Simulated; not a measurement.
# Structures of RbAlMo: which is lowest?

Plane-wave DFT with scalar-relativistic PAW potentials, cutoff 420 eV, Γ-centred meshes chosen by cell and gap, Gaussian smearing with energies taken to zero width. Every cell was relaxed (cell and atoms) in a run of its own, within the symmetry of its start. Functional: PBE.

Relaxed structures (starts from databases or built by putting these elements on another compound's sites):
A. P4/nmm, 6 atoms in the computed cell, a = 3.705 Å, c = 13.936 Å; sites (symmetry × multiplicity) Rb 4mm × 2, Al 4mm × 2, Mo -4m2 × 2; start: built
B. P2_1/m, 6 atoms in the computed cell, a = 3.285 Å, b = 4.081 Å, c = 14.058 Å, β = 90.3°; sites (symmetry × multiplicity) Rb m × 2, Al m × 2, Mo m × 2; start: built
C. P4/nmm, 6 atoms in the computed cell, a = 4.940 Å, c = 8.985 Å; sites (symmetry × multiplicity) Rb 4mm × 2, Al -4m2 × 2, Mo 4mm × 2; start: built

Problem. Rank them by energy. Could pressure change the order?

Solution.
| structure | group | E − E(lowest) (meV/atom) | V (Å³/atom) | gap on mesh (eV) |
| --- | --- | --- | --- | --- |
| B | P2_1/m | 0.0 | 31.41 | 0.00 |
| A | P4/nmm | 25.6 | 31.89 | 0.00 |
| C | P4/nmm | 385 | 36.54 | 0.00 |

B is lowest, 26 meV/atom under A. The lowest is also the densest of these, so pressure wouldn't bring one of the others in at first order. Other structures may lie lower than all of these, and vibrations aren't counted.

Run times: 4 timed runs behind this (PBE cell relaxation; inputs of 6 atoms) took 43 s to 10 min of wall time each, on one thread of Arm Neoverse V1. Launch command: `dft run input.yaml --threads 1 --pin off --max-ram 2560MiB --backend cpu --events-out ev --progress --plain --runs-dir out`. The hosts were shared with other jobs. The program was a development build.
